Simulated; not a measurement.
# Structure optimisation: palladium, simple cubic

All numbers below come from DFT, BLYP, plane waves (420 eV) with PAW, scalar-relativistic. (PAW data from PBE, frozen cores regenerated.)

k-point mesh 11×11×11, Fermi-Dirac smearing 0.05 eV, starting moments 0.50, -0.50 μB. Cell and atoms relax.

Starting structure:

```cif
data_structure
_symmetry_space_group_name_H-M 'P 1'
_symmetry_Int_Tables_number 1
_cell_length_a 3.5555
_cell_length_b 3.5555
_cell_length_c 3.5555
_cell_angle_alpha 60.000
_cell_angle_beta 60.000
_cell_angle_gamma 60.000
_cell_volume 31.78
loop_
_atom_site_label
_atom_site_type_symbol
_atom_site_fract_x
_atom_site_fract_y
_atom_site_fract_z
_atom_site_occupancy
Pd1 Pd 0.00000 0.00000 0.00000 1
Pd2 Pd 0.50000 0.50000 0.50000 1
```

**Question.** What cell does the relaxation end in?

**Answer.** Pm-3m with a = 2.668 Å; 19.00 Å³ per atom against 15.89 at the start (19.5 %).

**Question.** How much energy does the relaxation gain?

**Answer.** 230.2 meV per atom.

Path of the relaxation (the plane waves are chosen anew near the end, which can shift the energy a little):

```json
{"step": "0", "E − E(final) (meV/atom)": "230.20", "V (Å³/atom)": "15.891", "P (GPa)": "28.69", "max force (eV/Å)": "0.000"}
{"step": "1", "E − E(final) (meV/atom)": "8.85", "V (Å³/atom)": "18.330", "P (GPa)": "3.79", "max force (eV/Å)": "0.000"}
{"step": "2", "E − E(final) (meV/atom)": "2.47", "V (Å³/atom)": "18.768", "P (GPa)": "1.02", "max force (eV/Å)": "0.000"}
{"step": "3", "E − E(final) (meV/atom)": "1.97", "V (Å³/atom)": "18.947", "P (GPa)": "-0.02", "max force (eV/Å)": "0.000"}
{"step": "4", "E − E(final) (meV/atom)": "0.04", "V (Å³/atom)": "18.947", "P (GPa)": "0.26", "max force (eV/Å)": "0.000"}
{"step": "5", "E − E(final) (meV/atom)": "0.03", "V (Å³/atom)": "19.019", "P (GPa)": "-0.12", "max force (eV/Å)": "0.000"}
{"step": "6", "E − E(final) (meV/atom)": "0.01", "V (Å³/atom)": "18.997", "P (GPa)": "0.00", "max force (eV/Å)": "0.000"}
{"step": "7", "E − E(final) (meV/atom)": "0.00", "V (Å³/atom)": "18.997", "P (GPa)": "0.00", "max force (eV/Å)": "0.000"}
```

**Question.** Which magnetic state does it end in?

**Answer.** non-magnetic.

Run time: the BLYP relaxation behind this (2 atoms in its input) needed 14 s on 2 threads of Arm Neoverse V2. Launch command: `dft run input.yaml --threads 2 --pin off --max-ram 5120MiB --backend cpu --events-out ev --progress --plain --runs-dir out`. The host was shared, and the program was a development build.
